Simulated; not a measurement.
**Formation energy of MgSe**

```xyz
4
Lattice="4.2554 0.0000 0.0000 -2.1277 3.6853 0.0000 0.0000 0.0000 6.8655" Properties=species:S:1:pos:R:3 pbc="T T T"
Mg    2.1277    1.2284    3.4198
Mg    0.0000    2.4569    6.8525
Se    2.1277    1.2284    6.0202
Se    0.0000    2.4569    2.5875
```

The cell comes from a relaxation on PAW files under the same functional, begun from a database entry that needn't be the ground state.

Level of theory: DFT with PBE, scalar-relativistic, in the program; a Γ-centred 7×7×4 k mesh, Fermi–Dirac smearing of 0.02 eV, no spin polarisation. LAPW: all electrons, basis error target 0.5 meV/atom; PAW: frozen-core files, cutoff 420 eV.

The elements are taken as Mg hcp, Se trigonal Se, each relaxed on PAW files under the same functional and computed by the same method as the compound; zero-point and thermal terms are left out. PBE lacks dispersion, which leaves layered or molecular solids underbound, be they references or the compound itself.

Give the formation energy by each method, with the residual pressure at this cell and the LAPW gap.



| method | ΔE(formation) (eV/atom) | P at this cell (GPa) | gap (eV) |
| --- | --- | --- | --- |
| LAPW | -1.258 | 0.04 | 2.56 |
| PAW | -1.261 | 0.03 | – |

Give the LAPW value for one formula unit in kJ/mol.

-1.258 eV/atom × 2 atoms × 96.485 kJ/(mol·eV) = -242.8 kJ/mol, at zero temperature and without zero-point motion.

Of two timed runs behind this (inputs of 4 atoms), the shorter took 2.7 s of wall time and the longer 19 s, on one thread of AMD EPYC 9R05 (Zen 5). Launch command: `dft run input.yaml --threads 1 --pin off --max-ram 3072MiB --backend cpu --events-out ev --progress --plain --runs-dir out`. The hosts were shared, and the program was a development build.
